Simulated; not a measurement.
Formation energy of NiBi (zincblende structure)

Computed with an electronic-structure code (plane waves, PAW, 420 eV cutoff): PBE, scalar-relativistic, collinear spin, Γ-centred 12×12×12 mesh, 0.05 eV Gaussian smearing; PAW files: the program's generated set soft_2.

This is a trial structure made by placing the elements on a prototype's sites, so it needn't be the stable form.

It takes space group F-43m (No. 216, cubic). Conventional cell: a = 5.913 Å, b = 5.913 Å, c = 5.913 Å, α = 90.00°, β = 90.00°, γ = 90.00°. Ni (site symmetry -43m) has 4 Bi at 2.56 Å as nearest neighbours. Bi (site symmetry -43m) is surrounded by 4 Ni at 2.56 Å. (Shells end 15 % past the nearest neighbour.)

The elements were computed in their standard states with the same datasets, cutoff and functional. Total energies depend on the potentials used, so only differences within one code and one set of settings carry meaning.

Energy of the relaxed cell (2 atoms, smearing extrapolated to zero): -18235.425 eV. Elements, in eV/atom: Ni -5839.721, Bi -12396.551.

What is the formation energy?

[-18235.425 − (1 × -5839.721 + 1 × -12396.551)] / 2 = 0.42 eV/atom, or 41 kJ per mole of atoms.

The value is for 0 K, without zero-point energy. A positive value means that this structure is unstable even against the elements at this level.

With 33 valence electrons in the calculation's cell and no magnetic order, the bands, two electrons each, can't all be full or empty: band theory demands a metal. (Only strong correlation, outside this picture, could make a Mott insulator of it.)

Scalar-relativistic only: spin–orbit splittings of the heavy atoms' levels are missing.

Time and hardware: the run behind this (2 atoms in its input, 2 SCF iterations) took 49 s of wall time on 2 threads of Arm Neoverse V2, with a peak memory of 0.56 GiB. Command: `dft run input.yaml --threads 2 --pin off --max-ram 2662MiB --backend cpu --events-out ev --progress --plain --runs-dir out`. The host was shared, so the time is rough. The program was a development build.
